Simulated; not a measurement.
# ScGa3, relaxation

input.yaml:

```yaml
crystal:
  lattice:
    - [4.1215, 0.0, 0.0]
    - [0.0, 4.1215, 0.0]
    - [0.0, 0.0, 4.1215]
  atoms:
    - { symbol: Ga, position: [0.0, 0.5, 0.5] }
    - { symbol: Ga, position: [0.5, 0.0, 0.5] }
    - { symbol: Ga, position: [0.5, 0.5, 0.0] }
    - { symbol: Sc, position: [0.0, 0.0, 0.0] }
  symmetry: { tolerance: 0.0003 }
kpoints:
  mp_grid: { grid: [8, 8, 8], shift: [0, 0, 0] }
magnetization:
  spin_polarized: false
scf:
  occupations: { method: fermi_dirac }
  lower_state_search: "off"
hamiltonian:
  pseudopotentials: { kind: paw }
  xc: pbe
basis:
  ecutwfc: 420
  fft_grid_basis: typed
relax:
  max_steps: 40
  cell: { p_target: 0.0 }
output:
  forces: true
  stress: true
  eigenvalues: true
  bader: true
  populations: true
  elf: true
  write_potential: true
  volumetric_format: npy
  dos:
    e_range: [-12, 8]
    de: 0.05
    projected: { site_lists: { Ga: [Ga], Sc: [Sc] } }
checkpoint:
  read: saved_state
```

The command:

```bash
dft run input.yaml --threads 2 --pin off --max-ram 3584MiB --backend cpu --events-out ev --progress --plain --runs-dir out
```

Origin of the cell: a known structure type with other elements, at an estimated volume, so it need not be a known compound.

The smearing width isn't typed, so it takes its default of 0.1 eV.

The saved state is a converged single point of the same cell.

Steps («new basis» is an SCF on plane waves selected anew at the same cell):

```json
{"step": "1", "ΔF (meV/atom)": "0.0", "max force component (eV/Å)": "0.000", "P (GPa)": "0.12", "volume (Å³)": "70.01", "SCF iterations": "7", "step was": "accepted"}
{"step": "2", "ΔF (meV/atom)": "0.0", "max force component (eV/Å)": "0.000", "P (GPa)": "-0.06", "volume (Å³)": "70.19", "SCF iterations": "6", "step was": "accepted"}
{"step": "3", "ΔF (meV/atom)": "0.0", "max force component (eV/Å)": "0.000", "P (GPa)": "0.00", "volume (Å³)": "70.13", "SCF iterations": "5", "step was": "accepted"}
{"step": "4", "ΔF (meV/atom)": "0.0", "max force component (eV/Å)": "0.000", "P (GPa)": "0.00", "volume (Å³)": "70.13", "SCF iterations": "6", "step was": "new basis"}
```

The starting structure.

Space group Pm-3m (No. 221); the run's cell has a = 4.122 Å, b = 4.122 Å, c = 4.122 Å, α = 90.00°, β = 90.00°, γ = 90.00°. Shortest distances: Ga–Ga 2.91 Å, Ga–Sc 2.91 Å.

The relaxed structure.

Space group Pm-3m (No. 221); the run's cell has a = 4.124 Å, b = 4.124 Å, c = 4.124 Å, α = 90.00°, β = 90.00°, γ = 90.00°. Shortest distances: Ga–Ga 2.92 Å, Ga–Sc 2.92 Å.

```xyz
4
Lattice="4.1238 0.0000 0.0000 0.0000 4.1238 0.0000 0.0000 0.0000 4.1238" Properties=species:S:1:pos:R:3 pbc="T T T"
Ga    0.0000    2.0619    2.0619
Ga    2.0619    0.0000    2.0619
Ga    2.0619    2.0619    0.0000
Sc    0.0000    0.0000    0.0000
```

| Property | Result |
| --- | --- |
| Free energy lowered by | 0.0 meV/atom |
| Volume change | 0.16 % |
| Final pressure | 0.00 GPa |
| Relaxation steps listed | 4 |

Caveats: the relaxation held the start's symmetry, so the end may be a saddle point.

It ran for 15 s of wall time on 2 CPU thread(s) of a shared host, from a saved density.
